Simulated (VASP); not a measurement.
The system is BaO.

```
CELL_PARAMETERS angstrom
4.46553 0.00000 0.00000
-2.23277 3.86727 0.00000
0.00000 0.00000 5.58162
ATOMIC_POSITIONS crystal
Ba 0.33333 0.66667 0.25000
Ba 0.66667 0.33333 0.75000
O 0.66667 0.33333 0.25000
O 0.33333 0.66667 0.75000
```

The cell was built by a generator and needn't be a form met in nature.

```yaml
Program: VASP 6.6.1
Task: relaxation of cell and atoms
Functional: PBE
Potentials_or_basis: VASP PAW PBE potentials, release 64 (Ba_sv, O)
Cutoff: 600 eV
k_mesh: 6 × 6 × 4
Occupations: fermi-dirac, width 0.02 eV
Spin: no spin polarisation
```

At the start: pressure 4.4 GPa; volume 24.10 Å³/atom.

Task: Where does the relaxation end?

Result: Over 8 steps the energy falls by 22.6 meV/atom and the volume is 25.78 Å³/atom (+7.0 %); space group P6_3/mmc (No. 194, to 0.05 Å).

Step by step:
| step | energy change (eV) | largest force (eV/Å) | pressure (GPa) | volume (Å³) |
| --- | --- | --- | --- | --- |
| 1 | 0.0000 | 0.0000 | 4.37 | 96.39 |
| 2 | -0.0779 | 0.0000 | -1.35 | 105.85 |
| 3 | -0.0891 | 0.0000 | -0.03 | 103.19 |
| 4 | -0.0891 | 0.0000 | -0.11 | 103.33 |
| 5 | -0.0899 | 0.0000 | -0.08 | 103.29 |
| 6 | -0.0902 | 0.0000 | -0.05 | 103.24 |
| 7 | -0.0902 | 0.0000 | -0.05 | 103.24 |
| 8 | -0.0902 | 0.0000 | 0.02 | 103.10 |

Final structure:
```xyz
4
Lattice="4.5914 0.0000 0.0000 -2.2957 3.9763 0.0000 0.0000 0.0000 5.6474" Properties=species:S:1:pos:R:3 pbc="T T T"
Ba    0.0000    2.6509    1.4119
Ba    2.2957    1.3254    4.2356
O     2.2957    1.3254    1.4119
O     0.0000    2.6509    4.2356
```

Run time: the PBE cell relaxation behind this (4 atoms in its input) took 4 min on one MPI rank of Intel Xeon Platinum 8488C (Sapphire Rapids). Command: `mpirun -np 1 vasp_std > vasp.out`. The host was shared with other jobs, which can slow a run.
